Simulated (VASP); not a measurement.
GeSe: single point with PBE

The system is GeSe.

```
Ge Se
1.0
     0.00000    3.15087    3.15087
     3.15087    0.00000    3.15087
     3.15087    3.15087    0.00000
Ge Se
1 1
Direct
  0.00000 0.00000 0.00000
  0.25000 0.25000 0.25000
```

The cell was built by a generator and needn't be a form met in nature.

```
Program                : VASP 6.6.1
Task                   : single point
Functional             : PBE
Potentials or basis    : VASP PAW PBE potentials, release 64 (Ge_d, Se)
Cutoff                 : 520 eV
k mesh                 : 6 × 6 × 6
Occupations            : fermi-dirac, width 0.02 eV
Spin                   : no spin polarisation
Dipole correction      : no
Further INCAR settings : ALGO = Normal; EDIFF = 1e-07; NBANDS = 17
```

```yaml
Pressure: 0.9 GPa
Band_gap_on_the_k_mesh: 0.09 eV, indirect (least direct gap 0.80 eV)
```

Levels at points of the mesh, in eV from the valence-band top:
```csv
k point,band 7,band 8,band 9,band 10,band 11,band 12,band 13,band 14
"(0.00, 0.00, 0.00)",-5.70,-2.25,-2.25,-2.25,1.37,1.37,1.37,5.10
"(0.50, 0.00, 0.00)",-8.11,-2.89,-2.89,-2.35,2.30,2.30,4.17,7.14
"(0.50, 0.50, 0.00)",-8.52,-3.72,-3.72,-0.71,0.09,4.82,4.82,6.59
```

It took 20 s on 1 thread of Intel(R) Xeon(R) Platinum 8488C (Sapphire Rapids), on a shared host, peak memory 0.2 GiB.

A k mesh can miss the band edges.
